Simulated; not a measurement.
A trial cell of ScGa₂N₃, before relaxation:

```
Sc Ga N
1.0
     3.35000    0.00000    0.00000
    -1.67500    2.90119    0.00000
     0.00000    0.00000    8.10000
Sc Ga N
1 2 3
Direct
  0.00000 0.00000 0.00000
  0.66667 0.33333 0.66670
  0.33333 0.66667 0.33330
  0.66667 0.33333 0.91670
  0.00000 0.00000 0.25000
  0.33333 0.66667 0.58330
```

All numbers below come from DFT PBE, scalar-relativistic, plane waves, PAW. Cutoff 420 eV, Gaussian smearing, Γ-centred meshes. Cell and atoms relax first on a coarse mesh, the cell is then made exact in the group found at 0.06 to 0.08 Å, and last on a converged mesh; the steps can't lower the symmetry of their start. No spin polarisation.

A guess keeps its type if space group and coordination stay and the shape of the cell changes little (axis ratios within about 15 %, angles within 6°); the volume may change.

Problem. Does it keep its structure type, or change into something else?

Solution. It keeps its type. The symmetry stays P3m1 (No. 156). The volume per atom shrinks by 3.1 %, from 13.1 to 12.7 Å³. The shortest distance goes from 2.02 Å (Ga–N and Sc–N) to 1.97 Å (Ga–N). The ratio c/a of the conventional cell changes by a factor of 1.02. Counting neighbours within 15 % of an atom's shortest distance, the start has Ga 4, N 4, Sc 4 and the end Ga 4, N 4, Sc 4.

Formation energies are uncorrected and refer to the elements' standard structures at the same level (N₂ as a molecule).

Problem. At what energy does it end?

Solution. −0.768 eV/atom.

The last run used a 12×12×4 mesh (in the run's order of axes) for its 6-atom cell and Gaussian smearing of 0.02 eV. A later test with randomly moved atoms came back to the same energy, though modes that don't fit the test's cell weren't probed. Another cell of the same search, in Cmc2_1, lies 42 meV/atom lower, so this cell isn't the stable form at this level.

Timing: 3 of the runs behind this (PBE cell relaxation; inputs of 6 to 12 atoms) took 13 s to 4.7 min of wall time each, on one thread of AMD EPYC 7R43 (Zen 3). Launch command: `dft run input.yaml --threads 1 --pin off --max-ram 2560MiB --backend cpu --events-out ev --progress --plain --runs-dir out`. The hosts were shared, so the times are rough. The program was a development build.
